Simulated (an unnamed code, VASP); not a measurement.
**Cross-check of TaN (TaN strained to the junction's net) between VASP and the unnamed code**

Wanted: the spread between two codes on one cell, functional and k mesh. The cell is generated by rule, not measured, and may not be a known phase. The structure shown is the end of the unnamed-code relaxation below.

Main program and level: unnamed code; plane waves, with VASP 6.6.1 beside it; PBE.

**1. Set-up**

It takes space group R-3m (No. 166, trigonal). Conventional cell: a = 3.030 Å, b = 3.030 Å, c = 8.006 Å, α = 90.00°, β = 90.00°, γ = 120.00°. Nearest to Ta lie 6 N at 2.20 Å. Nearest to N lie 6 Ta at 2.20 Å. Farther neighbours and most contacts between anions are not listed.

**2. The unnamed code: relaxation, PBE**

The unnamed code runs on its default PAW (the set named soft_2) files.

This run makes the geometry at which the two programs are then compared.

File input.yaml:

```yaml
crystal:
  lattice:
    - [3.03, 0.0, 0.0]
    - [-1.515, 2.6240569735, 0.0]
    - [0.0, 0.0, 7.8192620236]
  atoms:
    - { symbol: Ta, position: [0.0, 0.0, 0.0] }
    - { symbol: "N", position: [0.3333333333, 0.6666666667, 0.1666666667] }
    - { symbol: Ta, position: [0.6666666667, 0.3333333333, 0.3333333333] }
    - { symbol: "N", position: [0.0, 0.0, 0.5] }
    - { symbol: Ta, position: [0.3333333333, 0.6666666667, 0.6666666667] }
    - { symbol: "N", position: [0.6666666667, 0.3333333333, 0.8333333333] }
kpoints:
  mp_grid: { grid: [12, 12, 4] }
scf:
  occupations: { method: fermi_dirac, width: 0.1 }
  max_iter: 150
hamiltonian:
  xc: pbe
relax:
  f_tol: 0.01
  max_steps: 40
  cell: { fix: [a, b, angles] }
```

On the command line:

```sh
$ dft run input.yaml --threads 4 --pin off --max-ram 10240MiB --backend cpu --events-out ev --progress --plain --runs-dir out
```

Numbers of over 12 decimals in the logs are rounded to 6 here.

The program printed:

```text
Engine: dft, aarch64-unknown-linux-gnu
Pseudopotentials: kind: paw
Pseudopotential: Ta, paw, valence charge 13, recommended cutoff 420 eV (normal), Ta.paw
Pseudopotential: N, paw, valence charge 5, recommended cutoff 420 eV (normal), N.paw
Functional definition: PBE
  parameter kappa = 0.804
  parameter beta = 0.066725
  exchange = pbe_x(kappa = kappa, mu = beta*pi^2/3)
  correlation = pbe_c(beta = beta)
Crystal: 6 atoms, lattice volume = 62.170 Å³
Basis set: ecut = 420 eV, 1215 PW (Γ), exchange–correlation on 48×48×108 points (8 copies of the dense FFT grid, shifted against one another)
Bands: 33, of which v1, the nominal top of the filled ones, is band 27 counted from 1 (26 counted from 0)
Symmetry: 36 space group operations
Space group: R-3m (ITA 166), of the structure as read, at distance tolerance 4.0e-5 Å
k-points: 69 of 576
Non-local potential: Ta, projectors of the file, l = 0: 3, l = 1: 2, l = 2: 2, l = 3: 1
Non-local potential: N, projectors of the file, l = 0: 2, l = 1: 2, l = 2: 1
PAW form: soft (Blöchl's): semilocal exchange-correlation on the pseudo side does not see the compensation charge
PAW one-centre angular grid: Ta, 590 points (default); XC on 64 Gauss nodes
PAW one-centre angular grid: N, 110 points (default); XC on 64 Gauss nodes
Initial density: superposition of atomic densities (neutral atoms: chi_scale 0, normalization atom), corrected by the library's trained network
Initial wavefunctions: pseudopotential atomic-orbital guess
Functional: x = pbe(κ = 0.804, μ = 0.219515), c = pbe(β = 0.066725)
SCF iter   1: F=—  HF=-30953.635866 eV  |F-HF|=—  |Δ(HF+E_count)|=         —  Δρ=2.23e-3  dr2=1.39e-3  ethr=1.77e-3  ⟨swp⟩=5.4  Hψ=20159  notcnv=0  defer=18
automatic band count: the SCF goes on with 39 bands, as 33 were too few: the levels above may hold too much charge
preconditioner: auto → Kerker (q_TF=auto, 2.665 Å⁻¹)  [metal: Δε(μ)=0.018 eV  Ē_g=11.249 eV  σ=0.100 eV  W_gap=0.04  n_scr=24 (ndim 8)  ℏωp=25.8 eV  f_vac=0.000  D(μ)=2.63/eV (n_scr^D=24)]
SCF iter   2: F=—  HF=-30953.635490 eV  |F-HF|=—  |Δ(HF+E_count)|=   3.76e-4  Δρ=1.23e-3  dr2=3.53e-4  ethr=2.57e-6  ⟨swp⟩=2.1  Hψ=5045  notcnv=0  defer=21
SCF iter   3: F=—  HF=-30953.635832 eV  |F-HF|=—  |Δ(HF+E_count)|=   3.42e-4  Δρ=1.93e-4  dr2=1.52e-5  ethr=6.54e-7  ⟨swp⟩=2.4  Hψ=3892  notcnv=0  defer=21
SCF iter   4: F=—  HF=-30953.635848 eV  |F-HF|=—  |Δ(HF+E_count)|=   1.61e-5  Δρ=7.08e-5  dr2=1.68e-6  ethr=2.81e-8  ⟨swp⟩=2.4  Hψ=3518  notcnv=0  defer=21
iter 5 did not close the SCF: its close was put off for the readings that it lacked (scf_convergence_deferred on its scf_iter line)
SCF iter   5: F=-30953.635848 eV  HF=-30953.635848 eV  |F-HF|=8.19e-10  |Δ(HF+E_count)|=   7.27e-8  Δρ=6.79e-6  dr2=1.82e-8  ethr=3.12e-9  ⟨swp⟩=2.5  Hψ=4114  notcnv=0  defer=21
SCF iter   6: F=-30953.635848 eV  HF=-30953.635848 eV  |F-HF|=1.35e-10  |Δ(HF+E_count)|=   4.00e-9  Δρ=1.50e-6  dr2=5.73e-10  ethr=3.38e-11  ⟨swp⟩=1.9  Hψ=8239  notcnv=0
SCF 1 converged in 6 iterations: F = -30953.635848 eV  dr2 = 5.73e-10
  greatest PAW one-centre occupation: 0.999 electrons in one spin orbital (limit 2), on the Ta atom at site 4 (counted from 0), in its partial waves of l = 0
relax step   1: F+E_penalty+E_count = -30953.63584804 eV  Δ(F+E_penalty+E_count) = +0.000e0 eV  max|allowed force component| = 1.946e-26 eV/Å  Δτ_max = 0.0000 Å  P = +14.273 GPa  Ω = 62.170 Å³  fix = [a, b, alpha, beta, gamma]  reactions: a +16.575, b +16.575 GPa  (6 SCF iters, dr2 threshold 1.00e-7 eV, accepted)
[...]
relax step   5: F+E_penalty+E_count = -30953.67934087 eV  Δ(F+E_penalty+E_count) = -5.677e-3 eV  max|allowed force component| = 2.608e-28 eV/Å  Δτ_max = 0.0000 Å  P = +5.939 GPa  Ω = 63.612 Å³  fix = [a, b, alpha, beta, gamma]  reactions: a +8.784, b +8.784 GPa  stress off target by 2.48e-1 GPa on what of the cell is left free  SCF on the basis re-selected at this cell (its energy is not comparable with the rows above)  (6 SCF iters)
[...]
relax step   6: F+E_penalty+E_count = -30953.67924505 eV  Δ(F+E_penalty+E_count) = +9.582e-5 eV  max|allowed force component| = 1.033e-26 eV/Å  Δτ_max = 0.0000 Å  P = +5.721 GPa  Ω = 63.652 Å³  energy of the carried Pulay correction = -1.274e-4 eV  fix = [a, b, alpha, beta, gamma]  reactions: a +8.579, b +8.579 GPa  (6 SCF iters, dr2 threshold 1.54e-7 eV, accepted)
[...]
relax step   7: F+E_penalty+E_count = -30953.67939828 eV  Δ(F+E_penalty+E_count) = -1.532e-4 eV  max|allowed force component| = 4.562e-28 eV/Å  Δτ_max = 0.0000 Å  P = +5.723 GPa  Ω = 63.652 Å³  fix = [a, b, alpha, beta, gamma]  reactions: a +8.580, b +8.580 GPa  stress off target by 8.41e-3 GPa on what of the cell is left free  SCF on the basis re-selected at this cell (its energy is not comparable with the rows above)  (7 SCF iters)
basis re-selected at this cell: Δ(F+E_penalty+E_count) = -1.532e-4 eV, ΔP = +0.001 GPa vs the last step (what re-selecting the basis moved, of the pressure what is left beyond the Pulay correction that the steps carried, after the strain that the cell walked since its last selection, with what the two solves' SCF thresholds leave and, on support functions, any second-order correction that the steps lacked; it is no m [...]
SCF converged after 7 iterations
Free energy (F): -30953.679398 eV
Harris-Foulkes:  -30953.679398 eV  (|F-HF|=7.28e-12)
Internal energy: -30953.589754 eV  (E = F + TS)
E sigma→0 (E₀):  -30953.634576 eV
Entropy (-TS):   -0.089644 eV (-14.941 meV/atom)
Fermi energy:    21.688758 eV
--- Per-component energies (eV) ---
  E_band       = -129.804859
  E_kinetic    = 1504.670887
  E_local      = -1744.362441  (includes V_loc(G=0)·N_el)
  E_nonlocal   = 180.252885
  E_hartree    = 588.321561
  E_xc         = -840.899001
  E_vxc        = -848.634316  (∫ρ·V_xc dr)
  E_paw        = -25573.197978  (= ΣΔE_a)
  E_vpaw       = -398.375718  (= ΣTr[D̂ρ^β])
  E_aug_tail   = 0.000722  (compensation charges beyond the density's cutoff)
  E_ewald      = -5068.376388
  E_smearing   = -0.089644  (= −TS)
  E_closure    = -0.000000  (closes the sum)
  Σ components = -30953.679398   (vs F -30953.679398, Δ=0.00e0)
--- Forces (eV/Å), atoms counted from 1 ---
  atom   1  Ta    -0.00000000     0.00000000     0.00000000
  atom   2  N     -0.00000000    -0.00000000     0.00000000
  atom   3  Ta     0.00000000     0.00000000     0.00000000
  atom   4  N      0.00000000     0.00000000     0.00000000
  atom   5  Ta    -0.00000000     0.00000000     0.00000000
  atom   6  N     -0.00000000     0.00000000    -0.00000000
  max |Σ_I F_I| component: 5.83e-28 eV/Å
--- Stress (GPa, compression-positive) ---
        8.579614       0.000000       0.000000
        0.000000       8.579614      -0.000000
        0.000000      -0.000000       0.008409
  P = ⅓ Tr σ = 5.7225 GPa (57.225 kbar)
--- Relaxed structure (5 steps of the walk, 5 accepted, 2 SCFs on fresh bases) ---
  F+E_penalty+E_count = -30953.67939828 eV   max|allowed force component| = 4.562e-28 eV/Å   (the final SCF, on the basis selected at the relaxed cell)
  cell:  # Å, volume = 63.6519 Å³
    - [3.030000, 0, 0]
    - [-1.515000, 2.624057, 0]
    - [0, 0, 8.005634]
  atoms:
    - { symbol: Ta, position: [0, 0, 0] }
    - { symbol: N, position: [0.333333, 0.666667, 0.166667] }
    - { symbol: Ta, position: [0.666667, 0.333333, 0.333333] }
    - { symbol: N, position: [0, 0, 0.5] }
    - { symbol: Ta, position: [0.333333, 0.666667, 0.666667] }
    - { symbol: N, position: [0.666667, 0.333333, 0.833333] }
```

Elapsed: 14 s, on 4 threads of Arm Neoverse V1, shared host; peak memory 0.38 GiB.

**3. VASP: single point, PBE**

The same cell, functional, mesh and smearing now go to VASP, with its own data sets.

Lines of VASP's logs that name or quote its potential files are left out.

File INCAR:

```
SYSTEM = TaN
PREC = Accurate
ENCUT = 600
EDIFF = 1E-06
NELM = 120
ISMEAR = -1
SIGMA = 0.1
LREAL = .FALSE.
ALGO = Normal
GGA = PE
NBANDS = 30
LASPH = .TRUE.
LORBIT = 11
LWAVE = .FALSE.
LCHARG = .FALSE.
ISIF = 2
GGA_COMPAT = .FALSE.
KPAR = 2
```

File POSCAR:

```
TaN
1.0
    3.0300000000      0.0000000000      0.0000000000
   -1.5150000000      2.6240569735      0.0000000000
    0.0000000000      0.0000000000      8.0056340926
Ta N
3 3
Direct
    0.0000000000      1.0000000000      1.0000000000
    0.6666666667      0.3333333333      0.3333333333
    0.3333333333      0.6666666667      0.6666666667
    0.3333333333      0.6666666667      0.1666666667
    0.0000000000      1.0000000000      0.5000000000
    0.6666666667      0.3333333333      0.8333333333
```

File KPOINTS:

```
Automatic mesh
0
Gamma
12 12 4
0 0 0
```

PAW data sets: Ta_pv and N (PBE family, release 64).

On the command line:

```sh
$ mpirun -np 2 vasp_std
```

The program printed:

```text
[banner, memory and clock lines left out]
running    2 mpi-ranks, on    1 nodes
 distrk:  each k-point on    1 cores,    2 groups
 distr:  one band on    1 cores,    1 groups

 POSCAR found type information on POSCAR TaN
 POSCAR found :  2 types and       6 ions
 LDA part: xc-table for (Slater+PW92), standard interpolation
 POSCAR, INCAR and KPOINTS ok, starting setup
 FFT: planning ... GRIDC
 FFT: planning ... GRID_SOFT
 FFT: planning ... GRID
 WAVECAR not read
 entering main loop
       N       E                     dE             d eps       ncg     rms          rms(c)
DAV:   1     0.484541951522E+03    0.48454E+03   -0.28870E+04  4140   0.189E+03
DAV:   2    -0.425871820491E+02   -0.52713E+03   -0.51057E+03  4794   0.522E+02
DAV:   3    -0.736753821169E+02   -0.31088E+02   -0.30175E+02  5174   0.119E+02
DAV:   4    -0.744796442603E+02   -0.80426E+00   -0.77293E+00  5410   0.167E+01
DAV:   5    -0.744976242353E+02   -0.17980E-01   -0.17795E-01  5240   0.185E+00    0.417E+01
DAV:   6    -0.656515102696E+02    0.88461E+01   -0.52212E+01  5218   0.407E+01    0.186E+01
DAV:   7    -0.654649001300E+02    0.18661E+00   -0.25296E+00  4986   0.892E+00    0.933E+00
DAV:   8    -0.654189641971E+02    0.45936E-01   -0.24526E-01  4962   0.335E+00    0.779E-01
DAV:   9    -0.654082442768E+02    0.10720E-01   -0.61494E-02  5260   0.118E+00    0.222E-01
DAV:  10    -0.654083981980E+02   -0.15392E-03   -0.63994E-03  5338   0.571E-01    0.126E-01
DAV:  11    -0.654080257558E+02    0.37244E-03   -0.13161E-03  5152   0.201E-01    0.277E-02
DAV:  12    -0.654080237802E+02    0.19756E-05   -0.12336E-04  5586   0.635E-02    0.559E-03
DAV:  13    -0.654080232235E+02    0.55663E-06   -0.17681E-06  3844   0.812E-03
   1 F= -.65408023E+02 E0= -.65363051E+02  d E =-.899441E-01
```

Hardware: 2 MPI ranks of Intel Xeon Platinum 8375C at 2.90GHz (Ice Lake), shared host.

OUTCAR, selected parts (step 3):

```text
ion  position               nearest neighbor table
   1  0.000  0.000  0.000-   4 2.20   6 2.20   6 2.20   4 2.20   6 2.20   4 2.20   2 3.19   3 3.19
                             3 3.19   2 3.19   2 3.19   3 3.19
   2  0.667  0.333  0.333-   4 2.20   4 2.20   4 2.20   5 2.20   5 2.20   5 2.20   1 3.19   1 3.19
                             1 3.19   3 3.19   3 3.19   3 3.19
   3  0.333  0.667  0.667-   6 2.20   6 2.20   6 2.20   5 2.20   5 2.20   5 2.20   1 3.19   1 3.19
                             1 3.19   2 3.19   2 3.19   2 3.19
   4  0.333  0.667  0.167-   2 2.20   2 2.20   2 2.20   1 2.20   1 2.20   1 2.20
   5  0.000  0.000  0.500-   2 2.20   3 2.20   2 2.20   3 2.20   2 2.20   3 2.20
   6  0.667  0.333  0.833-   3 2.20   3 2.20   3 2.20   1 2.20   1 2.20   1 2.20

  LATTYP: Found a hexagonal cell.
 ALAT       =     3.0300000000
 C/A-ratio  =     2.6421234629

 Subroutine GETGRP returns: Found 12 space group operations
 (whereof 12 operations were pure point group operations)

The static configuration has the point symmetry D_3d.

 Found     69 irreducible k-points:

   k-points           NKPTS =     69   k-points in BZ     NKDIM =     69   number of bands    NBANDS=     30

   dimension x,y,z NGX =    24 NGY =   24 NGZ =   64
   dimension x,y,z NGXF=    48 NGYF=   48 NGZF=  128

   ENCUT  =  600.0 eV  44.10 Ry    6.64 a.u.   6.05  6.05 15.99*2*pi/ulx,y,z

   NELECT =      48.0000    total number of electrons

 k-points in reciprocal lattice and weights: Automatic mesh
   0.00000000  0.00000000  0.00000000       0.002
   0.08333333  0.00000000  0.00000000       0.010
   0.16666667  0.00000000  0.00000000       0.010
   0.25000000  0.00000000  0.00000000       0.010
   0.33333333  0.00000000  0.00000000       0.010
   0.41666667 -0.00000000  0.00000000       0.010
   0.50000000  0.00000000  0.00000000       0.005
   0.08333333  0.08333333  0.00000000       0.010
   0.16666667  0.08333333  0.00000000       0.021
[...]
0.33333333  0.25000000  0.50000000       0.021
   0.33333333  0.33333333  0.50000000       0.003

 average (electrostatic) potential at core
       1 -34.8124       2 -34.8124       3 -34.8124       4 -61.1948       5 -61.1948
       6 -61.1948

 E-fermi :   9.5004

 k-point     1 :       0.0000    0.0000    0.0000
  band No.  band energies     occupation
    ...
     20       5.9370      2.00000
     21       5.9370      2.00000
     22       6.6012      2.00000
     23       7.7914      2.00000
     24       7.7914      2.00000
     25       9.6189      0.46839
     26       9.6189      0.46839
     27       9.7331      0.17775
     28       9.7331      0.17770
     29      10.1282      0.00375
    ...

 k-point     2 :       0.0833    0.0000    0.0000
  band No.  band energies     occupation
    ...
     22       6.8149      2.00000
     23       7.9141      2.00000
     24       8.1127      2.00000
     25       8.8153      1.99788
     26       9.5128      0.93795
     27       9.7650      0.13241
     28      10.1335      0.00355
     29      10.4758      0.00012
     30      10.4891      0.00010

 k-point     3 :       0.1667    0.0000    0.0000
  band No.  band energies     occupation
    ...
     21       4.8199      2.00000
     22       7.1316      2.00000
     23       7.6774      2.00000
     24       8.2707      1.99999
     25       8.8534      1.99691
     26       9.7636      0.13419
     27       9.8839      0.04229
     28      10.9591      0.00000
     29      11.1000      0.00000
     30      11.2033      0.00000

  Total        3.6972943      3.6972943      0.3109665     -0.0000000      0.0000000     -0.0000000
  in kB       93.0642719     93.0642719      7.8273114     -0.0000000      0.0000000     -0.0000000
  external PRESSURE =      64.6519517 kB  Pullay stress =       0.0000000 kB

  energy-cutoff  :      600.00
  volume of cell :       63.65
      direct lattice vectors                 reciprocal lattice vectors
     3.030000000  0.000000000  0.000000000     0.330033003  0.190544643  0.000000000
    -1.515000000  2.624056974  0.000000000     0.000000000  0.381089287  0.000000000
     0.000000000  0.000000000  8.005634093     0.000000000  0.000000000  0.124912029

 POSITION                                       TOTAL-FORCE (eV/Angst)
 -----------------------------------------------------------------------------------
      0.00000      0.00000      0.00000         0.000000     -0.000000     -0.000000
      1.51500      0.87469      2.66854         0.000000     -0.000000     -0.000000
     -0.00000      1.74937      5.33709         0.000000     -0.000000      0.000000
     -0.00000      1.74937      1.33427         0.000000      0.000000     -0.000000
      0.00000      0.00000      4.00282        -0.000000     -0.000000     -0.000000
      1.51500      0.87469      6.67136        -0.000000     -0.000000     -0.000000
 -----------------------------------------------------------------------------------
    total drift:                                0.000000      0.000000     -0.000000

  FREE ENERGIE OF THE ION-ELECTRON SYSTEM (eV)
  ---------------------------------------------------
  free  energy   TOTEN  =       -65.4080232235 eV

  energy  without entropy=      -65.3180791157  energy(sigma->0) =      -65.36305117

 total charge
# of ion       s       p       d       tot
------------------------------------------
    1        0.277   6.222   2.451   8.950
    2        0.277   6.222   2.451   8.950
    3        0.277   6.222   2.451   8.950
    4        1.227   2.534   0.000   3.761
    5        1.227   2.534   0.000   3.761
    6        1.227   2.534   0.000   3.761
--------------------------------------------------
tot          4.514  26.267   7.353  38.134

[... 3 further parts left out ...]
```

The run ends at a pressure of 6.47 GPa.

**4. Differences**

Known differences besides the potentials themselves: the data sets hold 54 valence electrons in the unnamed code (on its default PAW (the set named soft_2) files) and 48 in VASP; the cutoff is 420 eV in the unnamed code and 600 eV in VASP; the unnamed code's pressure holds a Pulay correction, VASP's none. Total energies have different zeros and are not compared.

Both answers:

```
      quantity  unnamed  VASP  difference
pressure (GPa)    5.72  6.47       -0.74
```

**5. Results**

| Quantity | Value |
| --- | --- |
| difference in pressure (single point, PBE) | -0.74 GPa |

In words: The difference in pressure is -0.74 GPa (single point, PBE), within the 1 GPa picked in this series as the mark of a large difference. The data sets hold unlike numbers of valence electrons (54 in the unnamed code and 48 in VASP), so part of the differences may come from the potentials. Such differences can come from data sets, numerical settings and the points named under the comparisons, not from the functional's error against experiment.

[Lines on the potential files, build, host, timing and source positions are cut from VASP's logs without a mark.]

[Logs are printed without paths, hosts, clocks, repeated set-up lines and the standing remarks that a program may print on its own settings, such as how far it seeks lower states.]

[Hosts, paths, dates, database ids (printed as entryN), source tags and the programs' standing remarks are cut or masked in the printed files.]

[VASP runs that did not converge can be left out without a line of their own.]
